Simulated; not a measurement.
The calculation used DFT PBE, scalar-relativistic, plane waves, PAW. Settings: cutoff 420 eV, Γ-centred meshes spaced at most about 0.3 Å⁻¹, and about 0.25 Å⁻¹ or finer for metals (2π included), Gaussian smearing. Cells run with spin keep no moment; the others have no spin polarisation.

The zero of energy is the elements' standard structures at the same level; no fitted shifts are applied.

Temperature and zero-point effects are left out. Only the structures computed here compete, so a lower one can exist. Spin–orbit coupling, which can matter for Ir, is left out.

A search for AlGeIr₃ gave 4 distinct relaxed structures. Coordination counts Al or Ir atoms around Ge (for each partner element, those within 1.25 times its shortest distance or 1.15 times the sum of covalent radii, where it is the nearest in units of that sum or under 1.3). Cells relaxed within their symmetry can be saddle points.

Task: Which structure of AlGeIr₃ came out lowest?

Result: The one with space group P-6m2 (No. 187), reached from: GaNi3As type (P-6m2). It has a = 4.184 Å, c = 5.354 Å, 16.2 Å³/atom, no gap on the mesh. Al is surrounded by 8 Ir at 2.68–2.72 Å; Ge has 3 Ir at 2.42 Å and 6 Ir at 2.80 Å; around Ir on a site of symmetry 3m lie 1 Ir at 2.52 Å, 3 Al at 2.72 Å, 3 Ge at 2.80 Å and 4 Ir at 2.80–2.83 Å; Ir on a site of symmetry -6m2 is surrounded by 3 Ge at 2.42 Å, 2 Al at 2.68 Å and 6 Ir at 2.80 Å. Its energy over the elements is −0.14 eV/atom. Whether it is stable depends on the other phases of the system, which aren't compared here. An observed structure of this formula, if there is one, may be missing.

```
CELL_PARAMETERS angstrom
4.18374 0.00000 0.00000
-2.09187 3.62322 0.00000
0.00000 0.00000 5.35352
ATOMIC_POSITIONS crystal
Al 0.66667 0.33333 0.00000
Ge 0.33333 0.66667 0.50000
Ir 0.00000 0.00000 0.76441
Ir 0.00000 0.00000 0.23559
Ir 0.66667 0.33333 0.50000
```

Task: How much higher is the Pm-3m structure with 18.4 Å³/atom and coordination Ge 6 (reached from: RbBiO3 type (Pm-3m))?

Result: 1.06 eV/atom. It has the antiperovskite type. It has no gap on its mesh.

Task: How much higher is the P6/mmm structure with 23.1 Å³/atom and coordination Ge 8 (reached from: random cell)?

Result: 1.14 eV/atom. It has no gap on its mesh.

Some candidate types were left out of the draw beforehand, so a known form may be missing.
